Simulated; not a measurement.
Theory: DFT PBE, scalar-relativistic, plane waves, PAW. Settings: cutoff 420 eV, Γ-centred meshes spaced at most about 0.3 Å⁻¹, and about 0.25 Å⁻¹ or finer for metals (2π included), Gaussian smearing. No spin polarisation.

Temperature and zero-point effects are left out.

Compare these two cells of Sc₂SbP₃, each relaxed at this level.

A.

```yaml
crystal:
  lattice:
    - [3.79845, 0.00000, 0.00000]
    - [0.00000, 3.79845, 0.00000]
    - [0.00000, 0.00000, 8.07853]
  atoms:
    - { symbol: Sc, position: [0.00000, 0.50000, 0.68247] }
    - { symbol: Sc, position: [0.50000, 0.00000, 0.31753] }
    - { symbol: Sb, position: [0.00000, 0.00000, 0.00000] }
    - { symbol: P, position: [0.50000, 0.50000, 0.00000] }
    - { symbol: P, position: [0.00000, 0.50000, 0.35369] }
    - { symbol: P, position: [0.50000, 0.00000, 0.64631] }
```

B.

```yaml
crystal:
  lattice:
    - [2.30052, 1.32821, 6.69524]
    - [-2.30052, 1.32821, 6.69524]
    - [0.00000, -2.65641, 6.69524]
  atoms:
    - { symbol: Sc, position: [0.41257, 0.41257, 0.41257] }
    - { symbol: Sc, position: [0.58744, 0.58744, 0.58744] }
    - { symbol: Sb, position: [0.00000, 0.00000, 0.00000] }
    - { symbol: P, position: [0.00000, 0.50000, 0.00000] }
    - { symbol: P, position: [0.00000, 0.00000, 0.50000] }
    - { symbol: P, position: [0.50000, 0.00000, 0.00000] }
```

**Question.** Which would you expect to be lower, and how large is the difference?

**Answer.** A is lower, by 0.31 eV/atom. A has space group P-4m2 (No. 115), 19.4 Å³/atom and no gap on its mesh; B has space group R-3m (No. 166), 20.5 Å³/atom and no gap. The shortest distance is 2.66 Å (Sc–P) in A and 2.30 Å (P–P) in B. B holds P–P nets (shortest 2.30 Å); in A the shortest P–P distance is 3.43 Å. The denser one is the lower, and pressure would at first widen the difference. In A, Sc has 5 P at 2.66–2.70 Å, 2 P at 3.19 Å and 2 Sb at 3.19 Å; Sb is surrounded by 4 P at 2.69 Å and 4 Sc at 3.19 Å; P on a site of symmetry -4m2 has 4 Sb at 2.69 Å and 4 Sc at 3.19 Å; 1 more site not described. In B, Sc has 6 P at 2.89 Å, 3 Sb at 3.10 Å and 1 Sc at 3.51 Å; Sb is surrounded by 6 Sc at 3.10 Å and 6 P at 3.60 Å; P has 4 P at 2.30 Å, 4 Sc at 2.89 Å and 2 Sb at 3.60 Å. Both come from invented guesses.

These runs have no spin–orbit coupling, which can matter for Sb. Cells relaxed within their symmetry can be saddle points.
